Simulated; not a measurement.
# Straining CeO2 (Fm-3m): density functionals against G0W0

Wanted: gap changes of CeO2 (Fm-3m) under several strains (per length; ions relaxed at each).

Calculated with an electronic-structure code; a semilocal functional, HSE06 and G0W0, plane waves, PAW.

In doubt: the elements are of a kind flagged for part-filled d or f shells, though by formal charges that shell is empty here, so the flag may not apply.

## (1) The structure

It takes space group Fm-3m (No. 225, cubic). The conventional cell has a = 5.407 Å, b = 5.407 Å, c = 5.407 Å, α = 90.00°, β = 90.00°, γ = 90.00°. Ce has 8 O at 2.34 Å nearest. O has 4 Ce at 2.34 Å nearest. Farther neighbours and most contacts between anions are not listed.

The start is a cell from the Crystallography Open Database. Spin-orbit coupling is left out unless a step names it.

## (2) Unstrained: relaxing the ions

Gaps follow bond lengths, so the structure is brought to rest first.

This step: DFT, PBE, plane waves, PAW; PAW set soft_1.

Contents of input.yaml:

```yaml
crystal:
  lattice:
    - [0.0, 2.70365, 2.70365]
    - [2.70365, 0.0, 2.70365]
    - [2.70365, 2.70365, 0.0]
  atoms:
    - { symbol: Ce, position: [0.0, 0.0, 0.0] }
    - { symbol: O, position: [0.25, 0.25, 0.25] }
    - { symbol: O, position: [0.75, 0.75, 0.75] }
kpoints:
  mp_grid: { grid: [6, 6, 6] }
hamiltonian:
  xc: pbe
  pseudopotentials: { kind: paw, paw: { folder: soft_1 } }
scf:
  occupations: { method: fermi_dirac, width: 0.02 }
relax:
  f_tol: 0.01
output:
  write_density: true
  write_potential: true
  elf: true
  volumetric_format: npy
```

Launch:

```
$ dft run input.yaml --threads 3 --pin off --max-ram 92160MiB --backend cuda --events-out ev --progress --plain --runs-dir out --devices 1 --max-vram 13GiB
```

Numbers of over 12 decimals in the logs are rounded to 6 here.

The program printed:

```text
band count auto-derived: 22 (N_el = 24.0; filled up to band 12; 16 by the electrons, moments and atoms)
GPUs: using 1 of 1 available (devices: 1).
Engine: dft, x86_64-unknown-linux-gnu
Pseudopotentials: kind: paw
Pseudopotential: Ce, paw, valence charge 12, recommended cutoff 420 eV (normal), soft_1/Ce.paw
Pseudopotential: O, paw, valence charge 6, recommended cutoff 420 eV (normal), soft_1/O.paw
Functional definition: PBE
  parameter kappa = 0.804
  parameter beta = 0.066725
  exchange = pbe_x(kappa = kappa, mu = beta*pi^2/3)
  correlation = pbe_c(beta = beta)
device memory: the entry about to start is reckoned to put 0.6 GiB on a device that reports 38.9 GiB free (of which the cap on the GPU budget leaves the run 13.0 GiB)
GPU FFT provider: cuFFT
GPU libraries: cuBLAS 13.8.2, cuFFT 12.4.0, cuSOLVER 12.3.4
Crystal: 3 atoms, lattice volume = 39.526 Å³
Basis set: ecut = 420 eV, 749 PW (Γ), exchange–correlation on 54×54×54 points (8 copies of the dense FFT grid, shifted against one another)
Bands: 22, of which v1, the nominal top of the filled ones, is band 12 counted from 1 (11 counted from 0)
Symmetry: 48 space group operations
Space group: Fm-3m (ITA 225), of the structure as read, at distance tolerance 3.4e-5 Å
k-points: 16 of 216
Non-local potential: Ce, projectors of the file, l = 0: 3, l = 1: 2, l = 2: 2, l = 3: 3
Non-local potential: O, projectors of the file, l = 0: 2, l = 1: 2, l = 2: 1
PAW form: soft (Blöchl's): semilocal exchange-correlation on the pseudo side does not see the compensation charge
PAW one-centre angular grid: Ce, 590 points (default); XC on 64 Gauss nodes
PAW one-centre angular grid: O, 110 points (default); XC on 64 Gauss nodes
Initial density: superposition of atomic densities (chi_scale 0.1, normalization cell, long waves kept (reshape's long-wave potential 0.00 eV rms))
Initial wavefunctions: pseudopotential atomic-orbital guess
GPU buffer pool allocated for 19683 grid points (all kernels)
GPU transforms: local potential and band sums: pruned to the plane-wave sphere, on 25×25×25
Functional: x = pbe(κ = 0.804, μ = 0.219515), c = pbe(β = 0.066725)
SCF iter   1: F=—  HF=-7716.061163 eV  |F-HF|=—  |Δ(HF+E_count)|=         —  Δρ=4.82e-2  dr2=6.39e-1  ethr=3.10e-3  ⟨swp⟩=5.5  Hψ=1396  notcnv=0
preconditioner: auto → none  [insulator: Δε(μ)=2.178 eV  Ē_g=11.972 eV  σ=0.020 eV  W_gap=1.00  n_scr=14 (ndim 8)  ℏωp=27.7 eV  f_vac=0.000  D(μ)=0.00/eV (n_scr^D=0)  ε∞_Penn≈6.4]
SCF iter   2: F=—  HF=-7715.997372 eV  |F-HF|=—  |Δ(HF+E_count)|=   6.38e-2  Δρ=2.33e-2  dr2=1.61e-1  ethr=2.66e-3  ⟨swp⟩=2.9  Hψ=667  notcnv=0  defer=47
SCF iter   3: F=—  HF=-7716.016749 eV  |F-HF|=—  |Δ(HF+E_count)|=   1.94e-2  Δρ=4.33e-3  dr2=3.69e-3  ethr=6.72e-4  ⟨swp⟩=3.9  Hψ=685  notcnv=0  defer=48
SCF iter   4: F=—  HF=-7716.016543 eV  |F-HF|=—  |Δ(HF+E_count)|=   2.06e-4  Δρ=1.20e-3  dr2=6.07e-4  ethr=1.54e-5  ⟨swp⟩=2.7  Hψ=627  notcnv=0  defer=48
SCF iter   5: F=—  HF=-7716.016530 eV  |F-HF|=—  |Δ(HF+E_count)|=   1.39e-5  Δρ=1.51e-4  dr2=8.48e-6  ethr=2.53e-6  ⟨swp⟩=2.2  Hψ=390  notcnv=0  defer=48
SCF iter   6: F=—  HF=-7716.016427 eV  |F-HF|=—  |Δ(HF+E_count)|=   1.02e-4  Δρ=1.67e-5  dr2=7.40e-8  ethr=4.17e-10  ⟨swp⟩=7.3  Hψ=2041  notcnv=0
SCF iter   7: F=-7716.016427 eV  HF=-7716.016427 eV  |F-HF|=1.60e-9  |Δ(HF+E_count)|=   6.89e-8  Δρ=1.39e-6  dr2=7.53e-10  ethr=3.08e-10  ⟨swp⟩=5.8  Hψ=1964  notcnv=0
SCF 1 converged in 7 iterations: F = -7716.016427 eV  dr2 = 7.53e-10
[...]
relax step   1: F+E_penalty+E_count = -7716.01642732 eV  Δ(F+E_penalty+E_count) = +0.000e0 eV  max|allowed force component| = 2.621e-17 eV/Å  Δτ_max = 0.0000 Å  (7 SCF iters, accepted)
device memory: the entry about to start is reckoned to put 0.6 GiB on a device that reports 42.3 GiB free (of which the cap on the GPU budget leaves the run 13.0 GiB)
NSCF: frozen V_eff on 16 k-points, pencils in batches of 32, up to order 88
[...]
SCF converged after 7 iterations
Free energy (F): -7716.016427 eV
Harris-Foulkes:  -7716.016427 eV  (|F-HF|=1.60e-9)
Internal energy: -7716.016427 eV  (E = F + TS)
E sigma→0 (E₀):  -7716.016427 eV
Fermi energy:    11.790003 eV
--- Per-component energies (eV) ---
  E_band       = 23.057824
  E_kinetic    = 579.439363
  E_local      = -919.000756  (includes V_loc(G=0)·N_el)
  E_nonlocal   = 202.414549
  E_hartree    = 343.685814
  E_xc         = -293.283613
  E_vxc        = -359.205970  (∫ρ·V_xc dr)
  E_paw        = -5898.657461  (= ΣΔE_a)
  E_vpaw       = -167.961918  (= ΣTr[D̂ρ^β])
  E_aug_tail   = 0.001521  (compensation charges beyond the density's cutoff)
  E_ewald      = -1730.615845
  E_smearing   = -0.000000  (= −TS)
  E_closure    = -0.000000  (closes the sum)
  Σ components = -7716.016427   (vs F -7716.016427, Δ=0.00e0)
--- Forces (eV/Å), atoms counted from 1 ---
  atom   1  Ce    -0.00000000    -0.00000000    -0.00000000
  atom   2  O      0.00000000     0.00000000     0.00000000
  atom   3  O      0.00000000     0.00000000    -0.00000000
  max |Σ_I F_I| component: 7.40e-17 eV/Å
--- Band table (eV; the first three rows and the last of 16) ---
  k-point 0: bands = [... 8 lower, 6.9568, 10.2228, 10.2228, 10.2228, 13.1431, 13.1431, 13.1431, 13.3960, ... 6 higher]
  k-point 1: bands = [... 8 lower, 7.6312, 9.9982, 10.1314, 10.1314, 13.1148, 13.1148, 13.1455, 13.4282, ... 6 higher]
  k-point 2: bands = [... 8 lower, 8.9174, 9.7372, 10.0318, 10.0318, 13.0370, 13.0370, 13.0885, 13.1503, ... 6 higher]
  k-point 15: bands = [... 8 lower, 9.7130, 9.8897, 10.0783, 10.1820, 12.9046, 12.9850, 12.9950, 13.1496, ... 6 higher]
--- Relaxed structure (1 steps of the walk, 1 accepted, 0 SCFs on fresh bases) ---
  F+E_penalty+E_count = -7716.01642732 eV   max|allowed force component| = 2.621e-17 eV/Å
  atoms:
    - { symbol: Ce, position: [0.0, 0.0, 0.0] }
    - { symbol: O, position: [0.25, 0.25, 0.25] }
    - { symbol: O, position: [0.75, 0.75, 0.75] }
```

Elapsed: 6.2 s, on 1 × NVIDIA H100 80GB HBM3 (shared by 6 runs) with 3 threads of AMD EPYC 7R13 (Zen 3), shared host; peak memory 0.95 GiB; 4.1 s of CPU time.

The forces vanish from the start, and no atom moves.

## (3) Unstrained: PBE

input.yaml, the sections that differ from step 2:

```yaml
kpoints:
  mp_grid: { grid: [8, 8, 8] }
  band_path:
    path:
      - [0.0, 0.0, 0.0]
      - [0.5, 0.0, 0.5]
      - [0.625, 0.25, 0.625]
      - [0.375, 0.375, 0.75]
      - [0.5, 0.5, 0.5]
      - [0.5, 0.25, 0.75]
      - [0.2625, 0.2625, 0.525]
    npoints: 1
scf:
  occupations: { method: fermi_dirac, width: 0.02 }
  n_extra_bands: 5
output:
  eigenvalues: true
  forces: true
  stress: true
# crystal, hamiltonian: as in step 2
# relax: removed
```

The program printed:

```text
[...]
GPUs: using 1 of 1 available (devices: 1).
[...]
GPU FFT provider: cuFFT
GPU libraries: cuBLAS 13.8.2, cuFFT 12.4.0, cuSOLVER 12.3.4
Crystal: 3 atoms, lattice volume = 39.526 Å³
Basis set: ecut = 420 eV, 749 PW (Γ), exchange–correlation on 54×54×54 points (8 copies of the dense FFT grid, shifted against one another)
Bands: 17, of which v1, the nominal top of the filled ones, is band 12 counted from 1 (11 counted from 0)
Symmetry: 48 space group operations
[...]
k-points: 29 of 512
[...]
GPU buffer pool allocated for 19683 grid points (all kernels)
[...]
SCF iter   1: F=—  HF=-7716.061388 eV  |F-HF|=—  |Δ(HF+E_count)|=         —  Δρ=4.82e-2  dr2=6.39e-1  ethr=3.10e-3  ⟨swp⟩=5.0  Hψ=2002  notcnv=0
[...]
SCF iter   8: F=-7716.016164 eV  HF=-7716.016164 eV  |F-HF|=3.82e-11  |Δ(HF+E_count)|=   5.44e-9  Δρ=5.06e-7  dr2=1.08e-10  ethr=3.43e-10  ⟨swp⟩=3.1  Hψ=1981  notcnv=0
SCF 1 converged in 8 iterations: F = -7716.016164 eV  dr2 = 1.08e-10
[...]
NSCF: frozen V_eff on 7 k-points
SCF converged after 8 iterations
Free energy (F): -7716.016164 eV
[...]
Internal energy: -7716.016164 eV  (E = F + TS)
E sigma→0 (E₀):  -7716.016164 eV
Fermi energy:    11.828168 eV
[...]
--- Stress (GPa, compression-positive) ---
        5.878882      -0.000000       0.000000
        0.000000       5.878882      -0.000000
       -0.000000      -0.000000       5.878882
  P = ⅓ Tr σ = 5.8789 GPa (58.789 kbar)
--- Band table (eV; the first three rows and the last of 29) ---
  k-point 0: bands = [... 8 lower, 6.9568, 10.2228, 10.2228, 10.2228, 13.1432, 13.1432, 13.1432, 13.3961, ... 1 higher]
  k-point 1: bands = [... 8 lower, 7.3537, 10.0835, 10.1668, 10.1668, 13.1280, 13.1280, 13.1446, 13.4161, ... 1 higher]
  k-point 2: bands = [... 8 lower, 8.2877, 9.8359, 10.0641, 10.0641, 13.0770, 13.0770, 13.1480, 13.3242, ... 1 higher]
  k-point 28: bands = [... 8 lower, 9.7860, 9.7860, 10.0987, 10.1652, 12.8859, 13.0079, 13.0079, 13.2563, ... 1 higher]
```

Wall time 12 s (1 × NVIDIA H100 80GB HBM3 (shared by 6 runs) with 3 threads); peak memory 0.91 GiB.

This step gave:

- pressure: 5.879 GPa
- gap: 1.958 eV
- valence top at: k = (0.263, 0.263, 0.525)
- conduction bottom at: L
- least direct gap: 2.056 eV

The gap is indirect, with the least direct gap 0.10 eV higher. The pressure of 6 GPa says that this functional would expand the cell; it is kept.

## (4) Unstrained: G0W0

G0W0 replaces the xc potential by the self-energy, built once from these orbitals. Only a window of levels is corrected, while the sums run over the empty bands that the input names. This step takes PAW set soft_1 files.

This step: G0W0 on PBE, plane waves, PAW; PAW set soft_1.

input.yaml, the sections that differ from step 3:

```yaml
kpoints:
  mp_grid: { grid: [6, 6, 6] }
scf:
  occupations: { method: fixed }
gw:
  n_empty_bands: 148
  ecut_chi: 140
  qp_bands: [v2, c2]
  qp_kpoints: band_edges
  screening: { model: contour_deformation }
# crystal, hamiltonian: as in step 3
# output: removed
```

The program printed:

```text
GPUs: using 1 of 1 available (devices: 1).
[...]
GPU FFT provider: cuFFT
GPU libraries: cuBLAS 13.8.2, cuFFT 12.4.0, cuSOLVER 12.3.4
Crystal: 3 atoms, lattice volume = 39.526 Å³
Basis set: ecut = 420 eV, 749 PW (Γ)
Bands: 16, of which v1, the nominal top of the filled ones, is band 12 counted from 1 (11 counted from 0)
Symmetry: 48 space group operations
[...]
k-points: 16 of 216
[...]
GPU buffer pool allocated for 19683 grid points (all kernels)
[...]
SCF iter   1: F=—  HF=-7716.061747 eV  |F-HF|=—  |Δ(HF+E_count)|=         —  Δρ=4.82e-2  dr2=6.40e-1  ethr=3.10e-3  ⟨swp⟩=4.0  Hψ=1022  notcnv=0  defer=17
[...]
SCF iter   8: F=-7716.016495 eV  HF=-7716.016495 eV  |F-HF|=2.28e-8  |Δ(HF+E_count)|=   1.15e-7  Δρ=7.72e-6  dr2=3.03e-8  ethr=4.17e-10  ⟨swp⟩=5.8  Hψ=998  notcnv=0
SCF 1 converged in 8 iterations: F = -7716.016495 eV  dr2 = 3.03e-8
[...]
NSCF: frozen V_eff on 16 k-points, pencils in batches of 32, up to order 64
[...]
G₀W₀ screening: q 1/16
[... further progress lines ...]
[...]
SCF converged after 8 iterations
Free energy (F): -7716.016495 eV
[...]
Internal energy: -7716.016495 eV  (E = F + TS)
E sigma→0 (E₀):  -7716.016495 eV
Fermi energy:    10.732522 eV
[...]
--- Band table (eV; the first three rows and the last of 16) ---
  k-point 0: bands = [... 8 lower, 6.9568, 10.2227, 10.2227, 10.2227, 13.1432, 13.1432, 13.1432, 13.3961]
  k-point 1: bands = [... 8 lower, 7.6312, 9.9982, 10.1314, 10.1314, 13.1149, 13.1149, 13.1456, 13.4282]
  k-point 2: bands = [... 8 lower, 8.9174, 9.7371, 10.0317, 10.0317, 13.0370, 13.0370, 13.0886, 13.1504]
  k-point 15: bands = [... 8 lower, 9.7130, 9.8897, 10.0783, 10.1820, 12.9046, 12.9851, 12.9950, 13.1496]
--- G₀W₀: contour deformation, 6 samples at zero and on the imaginary axis and 1 off it, 216 q-points, 148 empty bands' worth ---
  eigenvalues of the whole cell's RPA ε∞ on this k-mesh (on a slab, of 1 + 4πα/V) = 7.6048, 7.6048, 7.6048; static W/v taken at q = 0 is 0.131495
  bands read: the sum over 160 bands ends inside a degenerate multiplet in 1 slot, whose members it reads at an even weight; the widest, k=0: bands 159 to 161 (counted from 1) at 2/3 each
  gw.qp_kpoints: band_edges: 16 of 16 stored k-points solved, in 1 pass; an edge of the gap read off the rows below is read off those points alone
  `?` marks the rows in doubt; gw_qp.tsv's column doubts and the gw_qp event give each row's grounds
    ik  band        ε_KS         Σx   Σc(E_QP)       V_xc       Z   E_QP_lin       E_QP  E_QP is
     0    11     10.2227   -25.9571     3.2953   -22.8741  0.6746    10.4338    10.4350  root
     0    12     10.2227   -25.9571     3.2953   -22.8741  0.6746    10.4338    10.4350  root
     0    13     13.1432   -23.6621   -13.1301   -38.5726  0.5475    15.2844    14.9236  root ?
     0    14     13.1432   -23.6621   -13.1301   -38.5726  0.5475    15.2844    14.9236  root ?
     1    11     10.1314   -25.6074     3.5248   -22.2117  0.6762    10.2600    10.2605  root
     1    12     10.1314   -25.6074     3.5248   -22.2117  0.6762    10.2600    10.2605  root
     1    13     13.1149   -23.5377   -12.9466   -38.2693  0.5511    15.2510    14.8999  root ?
     1    14     13.1149   -23.5377   -12.9466   -38.2693  0.5511    15.2510    14.8999  root ?
     2    11     10.0317   -25.5288     3.6993   -21.9068  0.6773    10.1088    10.1090  root
     2    12     10.0317   -25.5288     3.6993   -21.9068  0.6773    10.1088    10.1090  root
     2    13     13.0370   -23.5552   -12.6421   -38.0059  0.5573    15.1848    14.8456  root ?
     2    14     13.0370   -23.5552   -12.6421   -38.0059  0.5573    15.1848    14.8456  root ?
     3    11     10.0479   -25.9106     3.6223   -22.4116  0.6770    10.1707    10.1711  root
     3    12     10.0479   -25.9106     3.6223   -22.4116  0.6770    10.1707    10.1711  root
     3    13     12.8147   -23.1984   -11.5947   -36.6457  0.5793    14.9610    14.6672  root ?
     3    14     13.0016   -23.6853   -12.5764   -38.0850  0.5587    15.1640    14.8249  root ?
[...]
14    11      9.9870   -26.2997     3.8248   -22.6067  0.6754    10.1183    10.1188  root
    14    12     10.5871   -25.8841     4.2707   -21.5474  0.6912    10.5211    10.5213  root
    14    13     12.8772   -23.2100   -11.7898   -36.8264  0.5736    15.0030    14.7037  root ?
    14    14     13.0002   -23.7346   -12.4700   -38.0245  0.5597    15.1560    14.8200  root ?
    15    11     10.0783   -26.0712     4.1074   -22.0263  0.6751    10.1408    10.1410  root
    15    12     10.1820   -26.0898     4.1016   -22.0479  0.6769    10.2415    10.2417  root
    15    13     12.9046   -23.3733   -11.9249   -37.1234  0.5703    15.0371    14.7298  root ?
    15    14     12.9851   -23.8133   -12.3823   -38.0180  0.5607    15.1416    14.8075  root ?
```

Elapsed: 23 s, on 1 × NVIDIA H100 80GB HBM3 (shared by 6 runs) with 3 threads; peak memory 1.1 GiB.

This step gave:

- bands summed: 160
- RPA ε∞ on this mesh (eigenvalues): 7.605, 7.605, 7.605
- plane waves in the screening matrix: 169
- q-points in the mesh: 216
- G0W0 gap on the mesh: 3.846 eV
- k of the valence top: 0, 0.1667, -0.1667
- k of the conduction bottom: 0, 0, -0.5
- starting gap on the mesh: 2.082 eV
- Z at the valence top: 0.6826
- Z at the conduction bottom: 0.5793
- least direct G0W0 gap on the computed points: 3.936 eV

The gap on the mesh goes from 2.08 eV to 3.85 eV, a correction of +1.76 eV, though a band edge has moved to another state. The program marks an edge row as in doubt. The start differs from the 1.96 eV found before because this mesh misses an edge.

## (5) Unstrained: HSE06

HSE06 mixes in a quarter of exact exchange at short range. Exchange couples all pairs of k points, which makes a full band path dear, so levels are read on the mesh and at chosen points.

This step: DFT, HSE06, plane waves, PAW; PAW set soft_1.

Contents of input.yaml:

```yaml
crystal:
  lattice:
    - [0.0, 2.70365, 2.70365]
    - [2.70365, 0.0, 2.70365]
    - [2.70365, 2.70365, 0.0]
  atoms:
    - { symbol: Ce, position: [0.0, 0.0, 0.0] }
    - { symbol: O, position: [0.25, 0.25, 0.25] }
    - { symbol: O, position: [0.75, 0.75, 0.75] }
kpoints:
  mp_grid: { grid: [4, 4, 4] }
  band_path:
    path:
      - [0.0, 0.0, 0.0]
      - [0.5, 0.0, 0.5]
      - [0.625, 0.25, 0.625]
      - [0.375, 0.375, 0.75]
      - [0.5, 0.5, 0.5]
      - [0.5, 0.25, 0.75]
      - [0.2625, 0.2625, 0.525]
    npoints: 1
hamiltonian:
  xc: hse06
  pseudopotentials: { kind: paw, paw: { folder: soft_1 } }
scf:
  occupations: { method: fixed }
  n_extra_bands: 5
output:
  eigenvalues: true
  write_density: true
  write_potential: true
  elf: true
  volumetric_format: npy
```

The program printed:

```text
[...]
GPUs: using 1 of 1 available (devices: 1).
[...]
davidson cushion auto → on  (no smearing: the cushion is to keep the highest requested band from converging to the state above it; pin scf.eigensolver.cushion to override)
[...]
GPU FFT provider: cuFFT
GPU libraries: cuBLAS 13.8.2, cuFFT 12.4.0, cuSOLVER 12.3.4
Crystal: 3 atoms, lattice volume = 39.526 Å³
Basis set: ecut = 420 eV, 749 PW (Γ)
Bands: 17, of which v1, the nominal top of the filled ones, is band 12 counted from 1 (11 counted from 0)
Symmetry: 48 space group operations
[...]
k-points: 8 of 64
[...]
GPU buffer pool allocated for 19683 grid points (all kernels)
[...]
SCF iter   1: F=—  HF=-7715.857954 eV  |F-HF|=—  |Δ(HF+E_count)|=         —  Δρ=4.75e-2  dr2=6.27e-1  ethr=1.00e-1  ⟨swp⟩=3.0  Hψ=390  notcnv=0
[...]
hybrid SCF converged: 2 outer / 13 inner (+5 warm-up), last move |dexx| = 6.45e-6 eV, tail = 1.08e-7 eV
Stability not checked: this state was not tested for a lower state beside it, because the functional holds exact exchange (a hybrid, or Hartree-Fock), whose exchange loop this test does not read (fock_operator; see scf.lower_state_search)
Free energy (F): -7718.910019 eV
Frozen-core exchange: fock
[...]
Internal energy: -7718.910019 eV  (E = F + TS)
E sigma→0 (E₀):  -7718.910019 eV
Fermi energy:    10.032715 eV
[...]
--- Band table (eV; the first three rows and the last of 8) ---
  k-point 0: bands = [... 8 lower, 5.6814, 9.4084, 9.4084, 9.4084, 14.1208, 14.1389, 14.1389, 14.1389, ... 1 higher]
  k-point 1: bands = [... 8 lower, 7.1435, 8.9441, 9.1927, 9.1927, 14.0339, 14.0339, 14.1280, 14.1446, ... 1 higher]
  k-point 2: bands = [... 8 lower, 8.5718, 8.6552, 9.1518, 9.1518, 13.6225, 13.9299, 13.9299, 14.1502, ... 1 higher]
  k-point 7: bands = [... 8 lower, 8.8174, 8.8174, 9.2499, 9.2576, 13.7224, 13.9179, 13.9179, 14.1981, ... 1 higher]
```

Elapsed: 12 s, on 1 × NVIDIA H100 80GB HBM3 (shared by 6 runs) with 3 threads; peak memory 1 GiB; 17 s of CPU time.

This step gave:

* gap: 3.586 eV
* valence top at: k = (0.263, 0.263, 0.525)
* conduction bottom at: L
* least direct gap: 3.748 eV
* exact-exchange fraction: 0.25

The gap stands +1.63 eV against PBE.

(Continued in part 2 of 4.)

[Paths, hosts, dates, memory and timing lines, banners, echoed tables and standing remarks are left out of the program output.]

[Logs are printed without paths, hosts, clocks, repeated set-up lines and the standing remarks that a program may print on its own settings, such as how far it seeks lower states.]

[Runs of the session that timed out or met a known fault of the program may be left out.]

[Cells called generated may have been cut or substituted from an entry of the Crystallography Open Database or the Materials Project.]

[Hosts, paths, dates, database ids (printed as entryN), source tags and the programs' standing remarks are cut or masked in the printed files.]
